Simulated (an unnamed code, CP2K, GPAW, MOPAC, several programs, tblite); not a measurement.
# What each method gives for BeSnSb2 (ordering on zincblende)

An ordered 4-atom cell of BeSnSb2 on the zincblende lattice (R3m), relaxed with r2SCAN in the unnamed code, was computed with several methods. It is trigonal, R3m (No. 160); conventional cell a = 4.290 Å, c = 21.324 Å, 28.33 Å³ an atom. Be is surrounded by 4 Sb at 2.51–2.53 Å; Sn is surrounded by 4 Sb at 2.80–2.82 Å; Sb is surrounded by 3 Be at 2.51 Å and 1 Sn at 2.80 Å; Sb is surrounded by 1 Be at 2.53 Å and 3 Sn at 2.82 Å. No spin polarisation and no zero-point or thermal motion; the cell was built from a prototype and may be hypothetical.

```yaml
crystal:
  lattice:
    - [2.14522, 1.23855, 7.10815]
    - [-2.14522, 1.23855, 7.10815]
    - [0.00000, -2.47709, 7.10815]
  atoms:
    - { symbol: Be, position: [0.00755, 0.00755, 0.00755] }
    - { symbol: Sn, position: [0.49238, 0.49238, 0.49238] }
    - { symbol: Sb, position: [0.36112, 0.36112, 0.36112] }
    - { symbol: Sb, position: [0.88895, 0.88895, 0.88895] }
```

Gaps and times are for a single point on this cell; volume and bulk modulus come from each method's own relaxation or energy curve at fixed shape, which is too stiff where a cell has free coordinates or axes. Times are rough, from shared hosts (Arm Neoverse V1), and each method has its own mesh and cell size. A double dagger marks a value from a curve with shape and coordinates held. PM6 (MOPAC), PM7 (MOPAC), GFN1-xTB (tblite) treat a cluster of cells at its zone centre, which samples few k points: where these miss a band edge, the gap comes out too large for that reason alone. Gaps from k meshes are read at a limited set of points (mesh, symmetry points, PBE's band edges), so each method's own least gap may be somewhat smaller. xTB and the PM methods were fitted mostly to molecules, and can miss a solid's gap by electronvolts. Minimal bases can be far off for gaps. d marks a direct gap, i an indirect one (no mark: not told apart), a dash a value that wasn't computed or didn't pass its checks.

```
                              method              kind      gap (eV)  own volume (Å³/atom)  bulk modulus (GPa)  atoms computed  processor time
light PBE (260 eV and a coarse mesh)  light plane-wave  overlap 0.44                     –                   –               4           4.2 s
              PBE/single zeta (GPAW)       small basis  overlap 0.47                     –                   –               4               –
                   GFN1-xTB (tblite)     tight binding             0                26.66‡                 69‡             108               –
                         PM7 (MOPAC)    semi-empirical          3.95                26.76‡                101‡             108               –
                                 PBE         semilocal  overlap 0.46                 28.85                 48‡               4            29 s
                         PM6 (MOPAC)    semi-empirical          3.58                     –                   –             108               –
                      PBE/SZV (CP2K)       small basis             0                     –                   –               4               –
                     PBE/DZVP (CP2K)       small basis  overlap 0.44                     –                   –               4               –
                              r2SCAN         semilocal  overlap 0.30                 28.33                 53‡               4            72 s
```

Volumes against r2SCAN's: PBE +1.8 %.

Runs without a result: GFN2-xTB (tblite) (single point).

With PBE and r2SCAN the bands overlap or touch, or nearly. Semilocal functionals can close a real gap, so this doesn't show a metal; small gaps of other methods may in turn close between the points read or with spin-orbit coupling, and the solid may be a semimetal.

Spin-orbit coupling is left out, which matters wherever the heavy atoms make up the band edges.
